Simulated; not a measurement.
An input:

```yaml
crystal:
  lattice:
    - [2.9735425774, 0.0, 0.0]
    - [-1.4867712887, 2.5751634113, 0.0]
    - [0.0, 0.0, 9.8674117359]
  atoms:
    - { symbol: Al, position: [0.0, 1.0, 0.0] }
    - { symbol: Al, position: [0.0, 1.0, 0.5] }
    - { symbol: Al, position: [0.3333333333, 0.6666666667, 0.25] }
    - { symbol: Al, position: [0.6666666667, 0.3333333333, 0.75] }
hamiltonian:
  xc: rpbe
  pseudopotentials:
    kind: paw
    paw:
      Al: "pseudopotentials/Al.paw"
basis:
  ecutwfc: 420
  fft_grid_basis: typed
kpoints:
  mp_grid: { grid: [14, 14, 4], shift: [0, 0, 0] }
magnetization:
  spin_polarized: false
scf:
  occupations: { method: fermi_dirac, width: 0.1 }
  lower_state_search: "off"
output:
  stress: true
  write_density: true
  write_potential: true
  elf: true
  volumetric_format: npy
```

Terminal output

```
Engine: dft, x86_64-unknown-linux-gnu
Pseudopotentials: kind: paw
Pseudopotential: Al, paw, valence charge 3, recommended cutoff 420 eV (normal) 
Functional definition: RPBE
  parameter kappa = 0.804
  parameter beta = 0.06672455060314922
  exchange = rpbe_x(kappa = kappa, mu = beta*pi^2/3)
  correlation = pbe_c(beta = beta)
Crystal: 4 atoms, lattice volume = 75.558 Å³
Basis set: ecut = 420 eV, 1473 PW (Γ)
Bands: 10, of which v1, the nominal top of the filled ones, is band 6 counted from 1 (5 counted from 0)
Symmetry: 24 space group operations
Space group: P63/mmc (ITA 194), of the structure as read, at distance tolerance 4.2e-5 Å
k-points: 72 of 784
Non-local potential: Al, projectors of the file, l = 0: 2, l = 1: 2, l = 2: 1
PAW form: soft (Blöchl's): semilocal exchange-correlation on the pseudo side does not see the compensation charge
PAW frozen core: Al, regenerated for the run's functional, and the local potential with it (the file was generated under x = pbe(κ = 0.804, μ = 0.2195149727645171), c = pbe(β = 0.06672455060314922))
PAW one-centre angular grid: Al, 110 points (default); XC on 64 Gauss nodes
Initial density: superposition of atomic densities (neutral atoms: chi_scale 0, normalization atom), corrected by the library's trained network
Initial wavefunctions: pseudopotential atomic-orbital guess
Functional: x = rpbe, c = pbe(β = 0.06672455060314922)
SCF iter   1: F=—  HF=-2161.562014 eV  |F-HF|=—  |Δ(HF+E_count)|=         —  Δρ=2.33e-3  dr2=4.52e-3  ethr=1.77e-3  ⟨swp⟩=6.8  Hψ=13343  notcnv=0  defer=10
automatic band count: the SCF goes on with 14 bands, as 10 were too few: the levels above may hold too much charge
SCF iter   2: F=—  HF=-2161.561151 eV  |F-HF|=—  |Δ(HF+E_count)|=   8.63e-4  Δρ=1.51e-3  dr2=1.94e-3  ethr=3.77e-5  ⟨swp⟩=1.0  Hψ=1585  notcnv=0  defer=10
SCF iter   3: F=—  HF=-2161.560528 eV  |F-HF|=—  |Δ(HF+E_count)|=   6.23e-4  Δρ=9.41e-5  dr2=1.47e-5  ethr=1.62e-5  ⟨swp⟩=1.9  Hψ=1307  notcnv=0  defer=10
SCF iter   4: F=—  HF=-2161.560525 eV  |F-HF|=—  |Δ(HF+E_count)|=   3.25e-6  Δρ=5.09e-5  dr2=1.02e-5  ethr=1.22e-7  ⟨swp⟩=2.1  Hψ=1216  notcnv=0  defer=10
SCF iter   5: F=—  HF=-2161.560522 eV  |F-HF|=—  |Δ(HF+E_count)|=   2.69e-6  Δρ=7.14e-6  dr2=1.24e-7  ethr=8.51e-8  ⟨swp⟩=2.0  Hψ=1165  notcnv=0  defer=10
SCF iter   6: F=-2161.560522 eV  HF=-2161.560522 eV  |F-HF|=3.38e-10  |Δ(HF+E_count)|=   2.60e-8  Δρ=9.26e-7  dr2=8.54e-10  ethr=8.33e-10  ⟨swp⟩=8.8  Hψ=5061  notcnv=0
SCF 1 converged in 6 iterations: F = -2161.560522 eV  dr2 = 8.54e-10
SCF converged after 6 iterations
Free energy (F): -2161.560522 eV
Harris-Foulkes:  -2161.560522 eV  (|F-HF|=3.38e-10)
Internal energy: -2161.498594 eV  (E = F + TS)
E sigma→0 (E₀):  -2161.529558 eV
Entropy (-TS):   -0.061928 eV (-15.482 meV/atom)
Fermi energy:    6.714130 eV
--- Per-component energies (eV) ---
  E_band       = 31.698357
  E_kinetic    = 83.336472
  E_local      = 32.196091  (includes V_loc(G=0)·N_el)
  E_nonlocal   = 39.247815
  E_hartree    = 0.373385
  E_xc         = -155.960269
  E_vxc        = -110.833104  (∫ρ·V_xc dr)
  E_paw        = -1879.540485  (= ΣΔE_a)
  E_vpaw       = -12.995679  (= ΣTr[D̂ρ^β])
  E_aug_tail   = -0.000005  (compensation charges beyond the density's cutoff)
  E_ewald      = -281.082552
  E_core_change = -0.069045  (= ΣΔE_core)
  E_smearing   = -0.061928  (= −TS)
  E_closure    = 0.000000  (closes the sum)
  Σ components = -2161.560522   (vs F -2161.560522, Δ=0.00e0)
--- Stress (GPa, compression-positive) ---
       -6.758656       0.000000       0.000000
       -0.000000      -6.758656       0.000000
        0.000000       0.000000      -5.937987
  P = ⅓ Tr σ = -6.4851 GPa (-64.851 kbar)
--- Band table (eV; the first three rows and the last of 72) ---
  k-point 0: bands = ["-3.5304", "-2.0198", "-2.0155", "2.3366", "2.5445", "9.6012", "9.6095", "16.5761", "16.5761", "16.8594", "16.8594", "17.8884", "17.8884", "17.9493"]
  k-point 1: bands = ["-3.4354", "-2.6777", "-1.1730", "1.0567", "3.9948", "7.5823", "11.7623", "16.3030", "16.6485", "16.6485", "16.9068", "16.9068", "17.4085", "17.4085"]
  k-point 2: bands = ["-3.1508", "-3.1508", "-0.1468", "-0.1468", "5.7086", "5.7086", "14.0213", "14.0213", "16.8400", "16.8400", "16.8400", "16.8400", "17.3279", "17.3279"]
  k-point 71: bands = ["3.5341", "3.5341", "3.7051", "3.7051", "5.1079", "5.1079", "6.3247", "6.3247", "6.8060", "6.8060", "8.2104", "8.2104", "11.9119", "11.9119"]
```

The RPBE equation of state behind this (4 atoms in its input) took 2 s on 2 threads of Intel Xeon 6975P-C (Granite Rapids). The host was shared, so the time is rough. The program was a development build.
